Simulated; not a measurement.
Level of theory: DFT PBE, scalar-relativistic, plane waves, PAW. Settings of the last relaxation (8-atom cell): 420 eV, 6×4×10 k points, Gaussian smearing of 0.02 eV, no spin polarisation.

Formation energies are uncorrected and refer to the elements' standard structures at the same level (N₂ as a molecule).

Q: Find a candidate orthorhombic semiconductor with formula SiN, with a gap near 1.6 eV, a formation energy near −0.81 eV/atom and about 13 Å³ per atom, in a cell of 8 atoms.

A: SiN, space group Pnnm (No. 58). Around Si lie 3 N at 1.75–1.76 Å and 1 Si at 2.37 Å; N has 3 Si at 1.75–1.76 Å.

```cif
data_structure
_symmetry_space_group_name_H-M 'P 1'
_symmetry_Int_Tables_number 1
_cell_length_a 4.8302
_cell_length_b 7.2742
_cell_length_c 2.9035
_cell_angle_alpha 90.000
_cell_angle_beta 90.000
_cell_angle_gamma 90.000
_cell_volume 102.02
loop_
_atom_site_label
_atom_site_type_symbol
_atom_site_fract_x
_atom_site_fract_y
_atom_site_fract_z
_atom_site_occupancy
Si1 Si 0.96281 0.83893 0.00000 1
Si2 Si 0.46281 0.66107 0.50000 1
Si3 Si 0.03719 0.16107 0.00000 1
Si4 Si 0.53719 0.33893 0.50000 1
N1 N 0.28379 0.72433 0.00000 1
N2 N 0.78379 0.77567 0.50000 1
N3 N 0.71621 0.27567 0.00000 1
N4 N 0.21621 0.22433 0.50000 1
```

- Volume per atom: 12.75 Å³
- Density: 2.74 g/cm³
- Formation energy: −0.813 eV/atom
- Gap on the 6×4×10 mesh of the 8-atom cell: 1.61 eV

The structure comes from a proposed guess, relaxed at this level; another structure or a mixture of phases may lie lower. Other answers may fit too; this one was computed.

Kohn–Sham gaps at this level usually fall short of measured ones. A later test with randomly moved atoms came back to the same energy, though modes that don't fit the test's cell weren't probed.

Cost: 3 of the runs behind this (inputs of 8 atoms; 1 unconverged or failed) lasted 66 s to 3.3 min of wall time each, on one thread of AMD EPYC (Zen 3). Launch command: `dft run input.yaml --threads 1 --pin off --max-ram 2560MiB --backend cpu --events-out ev --progress --plain --runs-dir out`. The hosts were shared with other jobs. The program was a development build.
